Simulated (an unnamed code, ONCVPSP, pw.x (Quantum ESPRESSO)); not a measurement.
# Ta: does the ONCV potential hold in the solid?

tantalum, optimised norm-conserving Vanderbilt (ONCV), made with ONCVPSP 4.0.1.1 (patched build) (PBE, scalar-relativistic). Core [Xe] 4f14, reference 5d3.5 6s1.5. Waves: 6s: rc 3.40 bohr, ncon 4, nbas 7, qcut 1.9 1/bohr, 1 projector; p scattering state at 0.06 Ha: rc 3.00 bohr, ncon 4, nbas 8, qcut 2.9 1/bohr, 1 projector; 5d: rc 3.28 bohr, ncon 3, nbas 8, qcut 4.8 1/bohr, 2 projectors, debl 1.7 Ha. Local part: polynomial inside 2.70 bohr (lpopt 3, dvloc0 1 Ha). Core correction: Teter function, fcfact 2, rcfact 1.2.

In the p channel the program set the typed energies aside and used 0.050 Ha.

Atomic tests: cutoffs needed: 7.7 Ha and 9.4 Ha (the cutoffs (Ha) at which the residual kinetic energy of the hardest occupied pseudo-wave falls to 1 and 0.1 mHa per electron); ghost test: no bound ghost flagged; no localised positive-energy state flagged; largest excitation error: +168 meV (all-electron minus pseudo) for 5d2 6s2, out of 4 test configurations.

Crystal test: bcc Ta in pw.x 7.5, no spin, 14³ k-points, Fermi–Dirac smearing 0.01 Ry, cutoffs 50/200 Ry. The reference is all-electron LAPW (unnamed code) with the same functional, mesh and smearing; V0 and B0 come from Birch–Murnaghan fits to the pressures at five volumes. Errors are pseudo minus all-electron; Δ is the rms difference of the E(V) curves that follow from these fits, minima aligned, over ±6 % about the mean V0. Mesh and smearing are coarse, so the numbers serve the comparison and aren't converged zero-temperature values; the lattice is a test structure that the element need not adopt.

```csv
V (Å³/atom),P all-electron (GPa),P pseudo (GPa)
17.282,12.43,9.82
17.737,6.48,4.20
18.192,1.22,-0.78
18.647,-3.44,-5.19
19.102,-7.57,-9.10
```

All-electron: a0 = 3.321 Å (V0 = 18.31 Å³/atom), B0 = 193.2 GPa.

Pseudopotential: mean pressure error (GPa): -2.03; a0 (Å): 3.309; a0 error (%): -0.34; B0 error (%): -1.5; Δ (meV/atom): 8.0. The largest radius (3.40 bohr) exceeds half the bond length (2.71 bohr), so the spheres overlap, which is one possible source of error among others.

Problem. At the middle volume, how do free energy and pressure move when the wave cutoff is lowered (ecutrho kept at four times it)?

Solution.

```json
{"cutoff (Ry)": "22", "shift of F (meV/atom)": "+1.4", "shift of P (GPa)": "-0.05"}
{"cutoff (Ry)": "30", "shift of F (meV/atom)": "+0.6", "shift of P (GPa)": "-0.00"}
{"cutoff (Ry)": "40", "shift of F (meV/atom)": "+0.3", "shift of P (GPa)": "-0.01"}
```

The run at the middle volume (104 k-points, 7 iterations) took about 10 s on one core of a shared host (Neoverse-N1, 64 threads, 124 GiB, load 61).
